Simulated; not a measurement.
P started on an O site next to an O vacancy in monoclinic HfO2, 95 atoms, charge +1 (first site at 0.464, 0.419, 0.580 in fractions of the cell)

All numbers come from an electronic-structure code (PAW, plane waves, no spin–orbit coupling) at the single k point (¼, ¼, ¼) without its symmetry partners. The atoms were relaxed with PBEsol in a fixed cell; other functionals are single points on those atoms unless said otherwise. The valence top and gap of the host come from its small cell on a dense mesh, with the band extrema sought between the mesh points, lined up by the mean potential, PBEsol gap 3.97 eV, r²SCAN gap 4.58 eV. The charge correction uses an assumed dielectric constant of 18.

Cell: a = 10.192 Å, b = 10.353 Å, c = 10.541 Å, α = 90.00°, β = 99.61°, γ = 90.00°.

Nearest atoms after relaxation, from the placed atom (for vacancies from the middle of the vacant sites): Hf at 2.37 Å, Hf at 2.40 Å, Hf at 2.61 Å, O at 2.63 Å, Hf at 2.75 Å, O at 2.77 Å, O at 2.83 Å, O at 2.94 Å.

Chemical potentials μ are those of reference phases of the elements at zero temperature by the same functional (the usual solids, diamond for C, grey Sn, and the molecules H2, N2, O2, F2, Cl2, Br2 and S8).

```csv
functional,E(defect) − E(host) − Σ nμ + q·E_VBM (eV),monopole (eV),alignment (eV),formation energy at E_F = VBM (eV),moment (μB),"wall time, shared host"
PBEsol,10.08,0.11,-0.08,10.11,0.0,13 s on NVIDIA GB200 (relaxation)
r²SCAN,10.51,0.11,-0.08,10.54,0.0,9.1 s on NVIDIA GB200
```

r²SCAN one-electron levels near the gap (the ten most localised at most), from the host's valence top, not corrected for the charge's images:

```csv
level (eV),spin,filling,atoms sharing it,element of the atom with most weight
-0.14,up,1.00,16.1,O
-0.14,down,1.00,16.1,O
0.67,up,1.00,5.7,P
0.67,down,1.00,5.7,P
1.03,up,1.00,4.6,P
1.03,down,1.00,4.6,P
1.86,up,1.00,3.6,P
1.86,down,1.00,3.6,P
4.20,up,0.00,11.6,Hf
4.20,down,0.00,11.6,Hf
```

All elements are taken at their own reference at once; growth conditions shift these energies, within the limits that competing phases set.

One k point and a cell of this size can leave errors of several tenths of an eV in such numbers.
